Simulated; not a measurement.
**Structure search for Cu6Ru**

These are results of DFT PBE, scalar-relativistic, plane waves, PAW, not measurements. Settings: cutoff 420 eV, Γ-centred meshes spaced at most about 0.3 Å⁻¹, and about 0.25 Å⁻¹ or finer for metals (2π included), Gaussian smearing. No spin polarisation.

Formation energies are uncorrected and refer to the elements' standard structures at the same level.

Temperature and zero-point effects are left out. Larger cells and other orderings weren't all tried, so the list isn't exhaustive. For metals, differences of a few meV/atom aren't resolved.

Invented guesses were relaxed alike, and ends that match in structure were merged. ΔE counts from the first row. Coordination counts all near atoms (those within 1.25 times the shortest distance at each site). The ends were matched against large subsets of the Crystallography Open Database and the Materials Project, so a missing match doesn't prove that a structure is unreported.

```csv
#,reached from,type and space group,atoms,Å³/atom,coordination,ΔE (meV/atom),gap on mesh (eV),in databases
1,a cell proposed by chemical analogy,P-3m1 (No. 164),14,12.4,"Cu 12, Ru 12",0,0.00,no match
2,a cell proposed by chemical analogy,P4/nmm (No. 129),14,12.3,"Cu 12, Ru 12",5,0.00,no match
3,random cell,Fm-3m (No. 225),7,13.6,"Cu 10, Ru 12",254,0.00,no match
4,RhF6 type (Im-3m),Im-3m (No. 229),7,23.2,"Cu 2, Ru 6",1649,0.00,no match
```

The first two are tied within the noise. The first: Space group P-3m1 (No. 164), trigonal, a = 2.622 Å, c = 29.166 Å. Cu on its first site is surrounded by 9 Cu at 2.56–2.62 Å and 3 Ru at 2.68 Å; Cu on its second site is surrounded by 12 Cu at 2.56–2.62 Å; Cu on its third site is surrounded by 12 Cu at 2.55–2.62 Å; Cu on its fourth site is surrounded by 12 Cu at 2.55–2.62 Å; Ru has 9 Ru at 2.59–2.62 Å and 3 Cu at 2.68 Å; 2 more sites not described. Its energy over the elements is +0.05 eV/atom. A positive value: parting into the elements would lower its energy. An observed structure of this formula, if there is one, may be missing.

```
Cu Ru
1.0
     2.62207    0.00000    0.00000
    -1.31103    2.27078    0.00000
     0.00000    0.00000   29.16581
Cu Ru
12 2
Cartesian
  1.3110 0.7569 3.2651
  0.0000 0.0000 5.3272
  0.0000 1.5139 7.3866
  1.3110 0.7569 9.4418
  0.0000 0.0000 11.4972
  0.0000 1.5139 13.5561
  1.3110 0.7569 15.6097
  0.0000 1.5139 19.7240
  0.0000 0.0000 17.6686
  0.0000 1.5139 25.9007
  0.0000 0.0000 23.8386
  1.3110 0.7569 21.7792
  0.0000 1.5139 1.0520
  1.3110 0.7569 28.1138
```

The second: Space group P4/nmm (No. 129), tetragonal, a = 2.649 Å, c = 24.602 Å. Cu on its first site has 12 Cu at 2.55–2.65 Å; around Cu on its second site lie 12 Cu at 2.55–2.65 Å; Cu on its third site has 12 Cu at 2.55–2.65 Å; Ru has 8 Ru at 2.59–2.65 Å and 4 Cu at 2.69 Å; 3 more sites not described. Counting all near atoms, the first and the second both have Cu 12, Ru 12. Cells relaxed within their symmetry can be saddle points.
